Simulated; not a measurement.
CaS, CsCl type, relaxed with r2SCAN in a plane-wave code: space group Pm-3m (No. 221), cubic; a = 3.477 Å in the conventional setting, 21.02 Å³ an atom. Ca has 8 S at 3.01 Å; S has 8 Ca at 3.01 Å. The cell was then strained (x, y and z are the cube axes), with the atoms relaxed again; stress is positive in compression. No spin polarisation. The prototype was imposed, so other structures may be more stable.

- Isotropic -0.51 % on every length: the pressure changes by +1.02 GPa, and the HSE06 gap (M) goes from 2.258 to 2.242 eV.
- Epitaxial strain of +1.43 % in the (001) plane: the free normal strain is +0.05 % and the in-plane stress changes by -2.63 GPa.

What bulk modulus does the isotropic step give?
Δ ln V = 3 ln(0.9949) = -0.0153, so B ≈ −ΔP/Δ ln V = 66 GPa.

Give the volume deformation potential of that gap and its pressure coefficient.
a_V = ΔE_g/Δ ln V = (-0.016)/(-0.0153) = +1.04 eV; dE_g/dP = −a_V/B = -16 meV/GPa, with HSE06's gap and r2SCAN's modulus.

What do the film's normal strain and stress say about the elastic constants?
ε⊥/ε∥ = (+0.0005)/(+0.0143) = 0.03, which linear elasticity sets to −2C₁₂/C₁₁. The biaxial modulus is M = −Δσ/ε∥ = 184 GPa.

How much elastic energy does the film store, with 21.02 Å³ an atom?
u = M ε∥² = −Δσ ε∥ = +2.63 × (+0.0143) = 0.0376 GPa, and 1 GPa Å³ is 6.2415 meV: 4.93 meV an atom. The total energies of the two runs differ by 5.25 meV an atom.

The meshes of the hybrids are coarse, so their gaps aren't converged to the digits shown.

Cost: 9 timed runs behind this (inputs of 2 atoms) took 0.93 to 46 s of wall time each (median 3.5 s), on 2 to 4 threads of AMD EPYC 7R43 (Zen 3), where recorded. Among them: r2SCAN single point (3 runs), 2.3 to 3.5 s each on 2 to 4 threads; r2SCAN relaxation, 4.8 s on 2 threads; HSE06 single point (2 runs), 37 to 46 s each on 2 to 4 threads. The times give a sense of scale, and aren't a controlled comparison. Some hosts were shared, so the times are rough. The program was a development build.
